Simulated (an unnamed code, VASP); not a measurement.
Two plane-wave programs on AlGaN2

```
Al Ga N
1.0
     1.56772    0.90513    5.12016
    -1.56772    0.90513    5.12016
     0.00000   -1.81025    5.12016
Al Ga N
1 1 2
Direct
  0.00026 0.00026 0.00026
  0.49980 0.49980 0.49980
  0.37234 0.37234 0.37234
  0.87760 0.87760 0.87760
```

The cell was built by a generator and needn't be a form met in nature.

Alike in both runs: task single point; functional PBEsol; k mesh 6 × 6 × 6; no spin polarisation.

|  | VASP | unnamed code |
| --- | --- | --- |
| version | VASP 6.6.1 | unnamed code |
| potentials or method | VASP PAW PBE potentials, release 64 (Al, Ga_d, N) | plane waves, PAW |
| plane-wave cutoff (eV) | 520 | 420 |
| occupations | gaussian, width 0.01 eV | fixed |
| valence electrons in the cell | 26 | 26 |

VASP gave:

* gap on the k mesh at the Fermi level (eV): 2.68
* pressure (GPa): 0.4
* largest component of the traceless stress (GPa): 0.08
* rms of the force components (eV/Å): 0.028

Question: Which values does the unnamed code return?

Answer: gap on the k mesh at the Fermi level (eV): 2.66; pressure (GPa): 0.5; largest component of the traceless stress (GPa): 0.10; rms of the force components (eV/Å): 0.023.

Atom by atom the forces differ by 0.006 eV/Å (rms over components).

Caveats: the PAW data sets were made with another functional, which shifts forces and pressure a little (VASP). A hybrid or GW would open this gap; PBEsol tends to underestimate it. A k mesh can miss the band edges.

Time and hardware:

|  | VASP | unnamed code |
| --- | --- | --- |
| wall time | not given | 2.2 s |
| run on | 1 core | 4 threads |
| processor | Intel Xeon 6975P-C (Granite Rapids) | not recorded |
| launch command | `mpirun -np 1 vasp_std > vasp.out` | `dft run input.yaml --threads 4 --pin off --max-ram 3686MiB --backend cpu --events-out ev --progress --plain --runs-dir out` |

Each time is that of a single run on a shared host, so it is rough. A time includes anything else that the run computed. The unnamed code was a development build. These times show the scale of the cost.
